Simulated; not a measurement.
A relaxed cell of TiAl₅N₆ is given with its symmetry left out. The cell was found from a structure generator's guess, not taken from experiment.

These are results of an electronic-structure code, DFT PBE, scalar-relativistic, plane waves, PAW, not measurements. Cutoff 420 eV, Γ-centred mesh, Gaussian smearing, no spin polarisation.

```cif
data_structure
_symmetry_space_group_name_H-M 'P 1'
_symmetry_Int_Tables_number 1
_cell_length_a 2.8972
_cell_length_b 2.8972
_cell_length_c 12.4266
_cell_angle_alpha 90.000
_cell_angle_beta 90.000
_cell_angle_gamma 90.000
_cell_volume 104.31
loop_
_atom_site_label
_atom_site_type_symbol
_atom_site_fract_x
_atom_site_fract_y
_atom_site_fract_z
_atom_site_occupancy
Ti1 Ti 0.00000 0.00000 0.00000 1
Al1 Al 0.50000 0.50000 0.17283 1
Al2 Al 0.00000 0.00000 0.33715 1
Al3 Al 0.50000 0.50000 0.50000 1
Al4 Al 0.00000 0.00000 0.66285 1
Al5 Al 0.50000 0.50000 0.82717 1
N1 N 0.00000 0.00000 0.17467 1
N2 N 0.50000 0.50000 0.33683 1
N3 N 0.00000 0.00000 0.50000 1
N4 N 0.50000 0.50000 0.66317 1
N5 N 0.00000 0.00000 0.82533 1
N6 N 0.50000 0.50000 0.00000 1
```

Formation energies are uncorrected and refer to the elements' standard structures at the same level (N₂ as a molecule).

(1) Find its symmetry and describe it.

(2) What is its formation energy per atom?

(3) Is it a metal?

Answers

(1) P4/mmm (No. 123), with Ti and Al ordered on rock salt sites. Conventional cell: a = 2.897 Å, c = 12.427 Å. Ti has 6 N at 2.05–2.17 Å, 4 Ti at 2.90 Å and 8 Al at 2.97 Å; Al on a site of symmetry 4mm has 6 N at 2.04–2.15 Å, 8 Al at 2.89–2.90 Å and 4 Ti at 2.97 Å; Al on a second site of symmetry 4mm has 6 N at 2.02–2.05 Å; around N on a site of symmetry 4mm lie 5 Al at 2.02–2.05 Å and 1 Ti at 2.17 Å; 4 more sites not described.

(2) −1.22 eV/atom. It lies below the elements, which doesn't yet make it stable against other compounds or structures.

(3) Yes, bands cross the Fermi level on the 14×14×4 mesh.

The last run used a 14×14×4 mesh (in the run's order of axes) for its 12-atom cell and Gaussian smearing of 0.10 eV. A structure relaxed within its symmetry needn't be a true minimum.

Wall times with 12 atoms in the input, where recorded: PBE single point, 34 s; PBE cell relaxation (2 runs), 3.1 to 3.4 min each. They ran on one thread of Arm Neoverse V2. Launch command: `dft run input.yaml --threads 1 --pin off --max-ram 2560MiB --backend cpu --events-out ev --progress --plain --runs-dir out`. This isn't a like-for-like benchmark. The hosts were shared, and the program was a development build.
